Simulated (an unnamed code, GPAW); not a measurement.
KNaCl₂: PBE in single-zeta orbitals, run from Python

These are simulated results from GPAW 26.7.0, not measurements. The cell was built from a prototype and was relaxed with r2SCAN in plane waves (unnamed code). It may be hypothetical. All runs are without spin polarisation.

The symmetry is R-3m (No. 166, trigonal); a = 4.186 Å, c = 20.834 Å in the conventional setting, 26.35 Å³ an atom. Na is surrounded by 6 Cl at 2.87 Å; K is surrounded by 6 Cl at 3.09 Å; Cl is surrounded by 3 Na at 2.87 Å and 3 K at 3.09 Å.

The basis is minimal: single zeta, one radial function for each shell that the log's basis lists. It describes the filled bands fairly and the empty ones poorly.

Input script:

```python
import json
from ase import Atoms
from gpaw import GPAW, PW, FermiDirac

atoms = Atoms(['Na', 'K', 'Cl', 'Cl'],
              cell=[[2.093243, 1.208534, 6.944519], [-2.093243, 1.208534, 6.944519], [0.0, -2.417069, 6.944519]],
              scaled_positions=[[1.0, 0.0, -0.0], [0.5, 0.5, 0.5], [0.259284, 0.259284, 0.259284], [0.740716, 0.740716, 0.740716]],
              pbc=True)
calc = GPAW(mode='lcao', basis='sz(dzp)', h=0.2, xc='PBE', kpts={'size': (6, 6, 6), 'gamma': True},
            occupations=FermiDirac(0.02), maxiter=100, legacy_gpaw=True, txt='gpaw.txt')
atoms.calc = calc
res = {'energy': atoms.get_potential_energy(force_consistent=True)}
res['electrons'] = calc.get_number_of_electrons()
res['k'] = calc.get_ibz_k_points().tolist()
res['levels'] = [calc.get_eigenvalues(kpt=i).tolist() for i in range(len(res['k']))]
points = [[0.0, 0.0, 0.0], [0.5, 0.5, 0.5], [0.813143, 0.186857, 0.5], [0.5, -0.186857, 0.186857], [0.5, 0.0, 0.0], [0.343428, -0.343428, 0.0], [0.656572, 0.0, 0.343428], [0.5, 0.0, 0.5]]
bands = calc.fixed_density(kpts=points, symmetry='off', txt='bands.txt')
res['points'] = [bands.get_eigenvalues(kpt=i).tolist() for i in range(len(points))]
json.dump(res, open('results.json', 'w'))
print('free energy (eV):', round(res['energy'], 5))
```

Command: `python run.py`.

The log gpaw.txt, trimmed of paths, versions and times, then the last line on the terminal. An iter line gives the energy in eV and the logarithms of the changes of orbitals (plane waves alone) and density (c: converged):

```
___ ___ ___ _ _ _
 |   |   |_  | | | |

 | | | | | . | | | |

 |__ |  _|___|_____|  26.7.0
 |___|_|

Input parameters:
  basis: sz(dzp)
  h: 0.2
  kpts: {gamma: True,
         size: (6, 6, 6)}
  maxiter: 100
  mode: lcao
  occupations: {fixmagmom: False,
                name: fermi-dirac,
                width: 0.02}
  xc: PBE

System changes: positions, numbers, cell, pbc, initial_charges, initial_magmoms

Initialize ...

species:
  Na:
    name:    Sodium
    Z:       11.0
    valence: 7
    core:    4
    charge:  0.0  # [|e|]
    compensation charges:
      type: gauss
      rc: 0.37  # [Å]
      lmax: 2
    cutoffs:
      filter: 2.17  # [Å]
      core: 2.59  # [Å]
    projectors
    | kind |    occ | energy [eV] | rcut [Å] |

    |------|--------|-------------|----------|

    |   3s |  1.000 |      -2.744 |    1.201 |

    |   2p |  6.000 |     -28.672 |    1.217 |

    |   3p |  0.000 |      -0.743 |    1.217 |

    |    s |        |      24.468 |    1.201 |

    |    d |        |       0.000 |    1.238 |

    LCAO basis set for Na:
      Name: sz(dzp)
      Number of radial functions: 3
      Number of spherical harmonics: 7
        l=0, rc=11.4062 Bohr: 3s-sz confined orbital
        l=1, rc=3.6719 Bohr: 2p-sz confined orbital
        l=1, rc=15.9375 Bohr: 3p-sz confined orbital
      Number of RI-basis functions 0

  K:
    name:    Potassium
    Z:       19.0
    valence: 9
    core:    10
    charge:  0.0  # [|e|]
    compensation charges:
      type: gauss
      rc: 0.35  # [Å]
      lmax: 2
    cutoffs:
      filter: 1.91  # [Å]
      core: 1.27  # [Å]
    projectors
    | kind |    occ | energy [eV] | rcut [Å] |

    |------|--------|-------------|----------|

    |   3s |  2.000 |     -35.338 |    1.122 |

    |   4s |  1.000 |      -2.319 |    1.122 |

    |   3p |  6.000 |     -18.813 |    1.106 |

    |    p |        |       8.398 |    1.106 |

    |    d |        |       0.000 |    0.937 |

    LCAO basis set for K:
      Name: sz(dzp)
      Number of radial functions: 4
      Number of spherical harmonics: 8
        l=0, rc=4.2656 Bohr: 3s-sz confined orbital
        l=0, rc=13.1094 Bohr: 4s-sz confined orbital
        l=1, rc=5.0312 Bohr: 3p-sz confined orbital
        l=1, rc=16.0000 Bohr: 4p-sz confined orbital
      Number of RI-basis functions 0

  Cl:
    name:    Chlorine
    Z:       17.0
    valence: 7
    core:    10
    charge:  0.0  # [|e|]
    compensation charges:
      type: gauss
      rc: 0.25  # [Å]
      lmax: 2
    cutoffs:
      filter: 1.40  # [Å]
      core: 1.49  # [Å]
    projectors
    | kind |    occ | energy [eV] | rcut [Å] |

    |------|--------|-------------|----------|

    |   3s |  2.000 |     -20.689 |    0.794 |

    |   3p |  5.000 |      -8.594 |    0.794 |

    |    s |        |       6.523 |    0.794 |

    |    p |        |      18.617 |    0.794 |

    |    d |        |       0.000 |    0.794 |

    LCAO basis set for Cl:
      Name: sz(dzp)
      Number of radial functions: 2
      Number of spherical harmonics: 4
        l=0, rc=5.1719 Bohr: 3s-sz confined orbital
        l=1, rc=6.2656 Bohr: 3p-sz confined orbital
      Number of RI-basis functions 0

Reference energy: -45910.762508  # eV

Spin-paired calculation

Convergence criteria:
 Maximum [total energy] change in last 3 cyles: 0.0005 eV / valence electron
 Maximum integral of absolute [dens]ity change: 0.0001 electrons / valence electron
 Maximum integral of absolute [eigenst]ate change: 4e-08 eV^2 / valence electron
 Maximum number of scf [iter]ations: 100
 (Square brackets indicate name in SCF output, whereas a 'c' in
 the SCF output indicates the quantity has converged.)

Symmetries present (total): 4

  ( 1  0  0)  ( 0  1  0)  ( 0 -1  0)  (-1  0  0)
  ( 0  1  0)  ( 1  0  0)  (-1  0  0)  ( 0 -1  0)
  ( 0  0  1)  ( 0  0  1)  ( 0  0 -1)  ( 0  0 -1)

216 k-points: 6 x 6 x 6 Monkhorst-Pack grid + [1/12,1/12,1/12]
68 k-points in the irreducible part of the Brillouin zone
       k-points in crystal coordinates                weights
   0:     0.00000000    0.00000000    0.00000000          1/216
   1:     0.00000000    0.00000000    0.16666667          2/216
   2:     0.00000000    0.00000000    0.33333333          2/216
   3:     0.00000000    0.00000000    0.50000000          1/216
   4:     0.16666667   -0.16666667    0.00000000          2/216
   5:     0.16666667   -0.16666667    0.16666667          4/216
   6:     0.16666667   -0.16666667    0.33333333          4/216
   7:     0.16666667   -0.16666667    0.50000000          2/216
   8:     0.16666667    0.00000000   -0.33333333          4/216
   9:     0.16666667    0.00000000   -0.16666667          4/216
          ...
  67:     0.50000000    0.50000000    0.50000000          1/216

Wave functions: LCAO
  Diagonalizer: Serial LAPACK
  Atomic Correction: dense with blas
  Data-type: complex

Occupation numbers: Fermi-Dirac:
  width: 0.0200  # eV

Eigensolver
   LCAO using direct dense diagonalizer

Densities:
  Coarse grid: 16*16*16 grid
  Fine grid: 32*32*32 grid
  Total Charge: 0.000000

Density mixing:
  Method: separate
  Backend: msr1
  Linear mixing parameter: 0.05
  old densities: 10
  Width of damping distribution: 1.1
  Damping of long wavelength oscillations: 20

Hamiltonian:
  XC and Coulomb potentials evaluated on a 32*32*32 grid
  Using the PBE Exchange-Correlation functional
  Interpolation: tri-quintic (5. degree polynomial)
  Poisson solver: FastPoissonSolver using
    Stencil: 12*3+1=37 point O(h^6) finite-difference Laplacian
    FFT axes: [np.int64(0), np.int64(1), np.int64(2)]
    FST axes: []

XC parameters: PBE with 2 nearest neighbor stencil

Total number of cores used: 1

Number of atoms: 4
Number of atomic orbitals: 23
Number of bands in calculation: 20
Number of valence electrons: 30
Bands to converge: occupied
Positions:
   0 Na     2.093243    1.208534    6.944519    ( 0.0000,  0.0000,  0.0000)
   1 K      0.000000   -0.000001   10.416778    ( 0.0000,  0.0000,  0.0000)
   2 Cl     0.000000   -0.000000    5.401808    ( 0.0000,  0.0000,  0.0000)
   3 Cl    -0.000000   -0.000001   15.431749    ( 0.0000,  0.0000,  0.0000)

Unit cell:
           periodic     x           y           z      points  spacing
  1. axis:    yes    2.093243    1.208534    6.944519    16     0.2232
  2. axis:    yes   -2.093243    1.208534    6.944519    16     0.2232
  3. axis:    yes    0.000000   -2.417069    6.944519    16     0.2232

  Lengths:   7.353133   7.353133   7.353133
  Angles:   33.078679  33.078679  33.078681

Effective grid spacing dv^(1/3) = 0.2952

iter:   1    -5.397049        c
iter:   2    -5.370751        c -1.45
iter:   3    -5.261765        c -1.48
iter:   4    -5.264275        c -2.15
iter:   5    -5.264771c       c -2.50
iter:   6    -5.264758c       c -3.56
iter:   7    -5.264761c       c -4.19c

Converged after 7 iterations.

Energy contributions relative to reference atoms: (reference = -45910.762508)

Kinetic:        +26.884928
Potential:      -26.165761
External:        +0.000000
XC:             -14.507987
Entropy (-ST):   -0.000000
Local:           +8.524058
SIC:             +0.000000
--------------------------
Free energy:     -5.264761
Extrapolated:    -5.264761

Showing only first 2 kpts
 Kpt  Band  Eigenvalues  Occupancy
  0    13      0.21841    2.00000
  0    14      0.21921    2.00000
  0    15      4.99094    0.00000
  0    16      8.04421    0.00000

  1    13     -0.06785    2.00000
  1    14      0.16617    2.00000
  1    15      5.71112    0.00000
  1    16      8.55089    0.00000

Fermi level: 2.13343

Gap: 4.772 eV
Transition (v -> c):
  (s=0, k=0, n=14, [0.00, 0.00, 0.00]) -> (s=0, k=0, n=15, [0.00, 0.00, 0.00])
No difference between direct/indirect transitions

free energy (eV): -5.26476
```

The gap in the log is over the mesh alone; results.json adds the listed points. PBE in single-zeta orbitals gives a gap of 4.77 eV. On the same cell, plane-wave PBE (unnamed code, 8×8×8 k points and the special points) gives a gap of 5.10 eV and r2SCAN a gap of 5.79 eV; on shared hosts these took about 6.9 and 21 core-seconds on the 4-atom cell. Semilocal gaps usually lie below measured ones.
